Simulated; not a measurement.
# Trial structures of P3C: starts and ends

All numbers below come from an electronic-structure code, DFT PBE, scalar-relativistic, plane waves, PAW. Settings: cutoff 420 eV, Γ-centred meshes spaced at most about 0.3 Å⁻¹, and about 0.25 Å⁻¹ or finer for metals (2π included), Gaussian smearing. No spin polarisation in the final relaxations.

Each guess was relaxed in cell and atoms at zero pressure, within the symmetry of its start. These are static total energies at zero pressure. Coordination counts P atoms around C (those within 1.25 times the shortest such distance or 1.15 times the sum of covalent radii; the shortest distance is added where it is long for a bond).

```csv
guess,made from,start group,V start (Å³/atom),end group,V end (Å³/atom),coordination at the end,gap on mesh (eV),E over the lowest end (meV/atom)
1,AlV3 type,Cmmm,17.9,Cmmm,14.3,C 4,0,172
2,Sb3Au type,Im-3m,18.6,Im-3m,11.9,C 6 from 2.3 Å,0,0
3,ScAu3 type,P6_3/mmc,16.7,?,?,?,?,?
4,HgAu3 type,P-6m2,16.2,P-6m2,12.2,C 6,0,199
```

Guess 3 as it starts:

```xyz
8
Lattice="5.7657 0.0000 0.0000 -2.8829 4.9933 0.0000 0.0000 0.0000 4.6525" Properties=species:S:1:pos:R:3 pbc="T T T"
P     0.0000    1.6693    1.1631
P     1.4372    4.1586    1.1631
P    -1.4372    4.1586    1.1631
P     2.8829    3.3240    3.4894
P     1.4457    0.8347    3.4894
P     4.3201    0.8347    3.4894
C     0.0000    3.3288    3.4894
C     2.8829    1.6644    1.1631
```

**Question.** Predict the end of this guess and its energy over the lowest end.

**Answer.** It ends in space group P6_3/mmc (No. 194), with a = 8.292 Å, c = 3.481 Å, 25.9 Å³/atom and no gap. It lies 217 meV/atom over the lowest end, above guess 4 and so the highest of the set. Counting P atoms around C, this end has C 6 and the lowest (guess 2) has C 6 from 2.3 Å. This end holds P–P units of three or more atoms (shortest 2.16 Å); the lowest (guess 2) holds P–P bonds in all directions (shortest 2.28 Å).

```yaml
crystal:
  lattice:
    - [8.29197, 0.00000, 0.00000]
    - [-4.14599, 7.18106, 0.00000]
    - [0.00000, 0.00000, 3.48107]
  atoms:
    - { symbol: P, position: [0.24635, 0.49270, 0.25000] }
    - { symbol: P, position: [0.50730, 0.75365, 0.25000] }
    - { symbol: P, position: [0.24635, 0.75365, 0.25000] }
    - { symbol: P, position: [0.75365, 0.50730, 0.75000] }
    - { symbol: P, position: [0.49270, 0.24635, 0.75000] }
    - { symbol: P, position: [0.75365, 0.24635, 0.75000] }
    - { symbol: C, position: [0.33333, 0.66667, 0.75000] }
    - { symbol: C, position: [0.66667, 0.33333, 0.25000] }
```

Formation energies are uncorrected and refer to the elements' standard structures at the same level. The references include black phosphorus.

**Question.** Is the lowest end bound against the elements?

**Answer.** No: its formation energy is +0.90 eV/atom. It can't be a ground state, since the elements alone are lower.

No dispersion correction is applied, so the spacing and binding between layers, chains or molecules are poorly described (Cmmm, P-6m2, P6_3/mmc), and this can change margins and order among such cells. In Im-3m, Cmmm, P-6m2 an odd number of electrons in the primitive cell allows no gap without spin; a larger cell or a magnetic state could open one. The reference forms of C and P are held partly by dispersion forces, which this level lacks. Cells relaxed within their symmetry can be saddle points. A lower structure may well exist outside this small set. Some types were kept out of the candidates beforehand, so the set may lack a known form.

Timing: 4 of the runs behind this (PBE cell relaxation; inputs of 4 to 8 atoms) took 18 s to 2.9 min of wall time each, on one thread of Intel Xeon at 2.7 GHz. Launch command: `dft run input.yaml --threads 1 --pin off --max-ram 2560MiB --backend cpu --events-out ev --progress --plain --runs-dir out`. The hosts were shared with other jobs. The program was a development build.
